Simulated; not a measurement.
YN built on the zincblende prototype, relaxed with r2SCAN in a PAW code. It is cubic, F-43m (No. 216); a = 5.267 Å in the conventional setting, 18.27 Å³ an atom. Y has 4 N at 2.28 Å; N has 4 Y at 2.28 Å.

The axes x, y and z are those of this cell:
```yaml
crystal:
  lattice:
    - [0.00000, 2.63372, 2.63372]
    - [2.63372, 0.00000, 2.63372]
    - [2.63372, 2.63372, 0.00000]
  atoms:
    - { symbol: Y, position: [0.00000, 0.00000, 0.00000] }
    - { symbol: N, position: [0.25000, 0.25000, 0.25000] }
```

Unstrained: The PBE gap is indirect, 2.075 eV (W to Γ), below the direct gap of 2.215 eV at W. With r2SCAN the valence top lies at W and the conduction bottom at Γ, 2.508 eV higher; the smallest vertical gap, at W, is 2.581 eV. The HSE06 gap is indirect, 3.055 eV (W to Γ), below the direct gap of 3.252 eV at W. Meshes: PBE 8×8×8, r2SCAN 8×8×8, HSE06 6×6×6. Strains are changes of length per length. After each strain the atoms were relaxed again with r2SCAN within the symmetry that the strain leaves, so tilts or polar shifts that break it weren't tested; points keep the names that they have in the unstrained zone. (Calculated; spin-unpolarised; the phase may be known or hypothetical.)

(1) Apply biaxial +2.67 % in x and y, z held. How far does the gap move, against the unstrained cell?

(2) One strain changed the r2SCAN stress by xx -5.19, yy -5.19, zz -5.19, xy -1.91, xz -1.91, yz -1.91 GPa (compression positive) and the gap by -0.129 eV (PBE), -0.133 eV (r2SCAN), -0.145 eV (HSE06). Which kind of strain was it, and roughly how large?

(3) Estimate what isotropic +4.71 % on every length does to the gap.

## Answers

(1) PBE: the gap goes from 2.075 to 1.898 eV (-0.177 eV). r2SCAN: the gap goes from 2.508 to 2.328 eV (-0.180 eV). The r2SCAN energy rises by 19.2 meV an atom.

(2) Uniaxial +4.89 % along [111], other directions held. The pattern of the stress gives the kind; the size needs the stiffness, so it is an estimate.

(3) PBE: the gap goes from 2.075 to 1.723 eV (-0.352 eV). r2SCAN: the gap goes from 2.508 to 2.142 eV (-0.366 eV). HSE06: the gap goes from 3.055 to 2.655 eV (-0.400 eV). The r2SCAN energy rises by 118.4 meV an atom.

The meshes of the hybrids are coarse, so their gaps aren't converged to the digits shown.

Wall time of the runs with 2 atoms in the input: PBE single point (4 runs), 0.71 to 1.6 s each; r2SCAN single point (4 runs), 1.4 to 3.8 s each; HSE06 single point (3 runs), 24 to 52 s each. They ran on 2 to 4 threads (processor not recorded). This isn't a like-for-like benchmark. The program was a development build.
